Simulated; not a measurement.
Two states of GdMnSi

```xyz
6
Lattice="4.2169 0.0000 0.0000 0.0000 4.2169 0.0000 0.0000 0.0000 6.6553" Properties=species:S:1:pos:R:3 pbc="T T T"
Mn    3.1627    1.0542    0.0000
Mn    1.0542    3.1627    0.0000
Si    1.0542    1.0542    1.1647
Si    3.1627    3.1627    5.4907
Gd    1.0542    1.0542    4.5190
Gd    3.1627    3.1627    2.1364
```

Level: PBE, with U_eff = 5.28 eV on Gd f, U_eff = 6.23 eV on Mn d (all-electron-ortho-atomic projectors); 420 eV; 6×6×4 Γ-centred mesh; gaussian occupations (width 0.0347 eV); the program, fixed geometry.

State A: Mn1 down, Mn2 down, Gd5 up, Gd6 up (collinear spin). State B: Mn1 up, Mn2 up, Gd5 up, Gd6 up (collinear spin).

Question: Which state is lower, and how do they differ?

Answer: State A is lower by 31.6 meV an atom at zero smearing.

| state | free energy (meV/atom) | largest moment in a small sphere (μB) | net moment (μB/cell) | gap on mesh (eV) | pressure (GPa) | largest force (eV/Å) |
| --- | --- | --- | --- | --- | --- | --- |
| A | 0.0 | 7.21 | 6.56 | metal | 14.0 | 3.19 |
| B | 31.5 | 7.13 | 22.96 | metal | 13.3 | 3.16 |

Origin: a known structure type with other elements, at an estimated volume, so it need not be a known compound. Caveats: atoms or cell far from equilibrium.

Run times: of two timed runs behind this (inputs of 6 atoms), the shorter needed 4.7 min of wall time and the longer 10 min, on one thread (processor not recorded). The program was a development build.
